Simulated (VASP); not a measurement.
Set up this calculation in VASP 6.6.1, as the native input.

```yaml
Task: single point
Functional: PBE
Potentials_or_basis: VASP PAW PBE potentials, release 64 (Lu, N)
Cutoff: 520 eV
k_mesh: 12 × 12 × 12
Occupations: fermi-dirac, width 0.05 eV
Spin: no spin polarisation
Dipole_correction: no
Further_INCAR_settings: ALGO = Normal; EDIFF = 1e-06; NBANDS = 22
```

The structure of LuN lies in POSCAR:

```
LuN
1.0
    0.0000000000      2.3807891957      2.3807891957
    2.3807891957      0.0000000000      2.3807891957
    2.3807891957      2.3807891957      0.0000000000
Lu N
1 1
Direct
    0.0000000000      0.0000000000      0.0000000000
    0.5000000000      0.5000000000      0.5000000000
```

The cell was built by a generator and isn't the measured one.

The cell isn't the ideal one: cell and atoms relaxed from a first guess.

The input as run:

INCAR

```
ALGO = Normal
EDIFF = 1E-6
ENCUT = 520
GGA = PE
ISIF = 2
ISMEAR = -1
LASPH = T
LCHARG = T
LELF = T
LREAL = F
LVHAR = T
LWAVE = F
NBANDS = 22
NELM = 100
PREC = Accurate
SIGMA = 0.05
```

KPOINTS

```
k-points
0
Gamma
  12 12 12
```

Potentials or basis: VASP PAW PBE potentials, release 64 (Lu, N).

Launch:

```bash
$ cat potpaw_PBE.64/Lu/POTCAR potpaw_PBE.64/N/POTCAR > POTCAR
$ mpirun -np 1 vasp_std > vasp.out
```

It gave:

* Pressure: 1.0 GPa
* Band gap on the k mesh: none (metal or under the smearing width)

Run time: 30 s on 1 thread of Intel(R) Xeon(R) 6975P-C (Granite Rapids), on a shared host, peak memory 0.2 GiB.
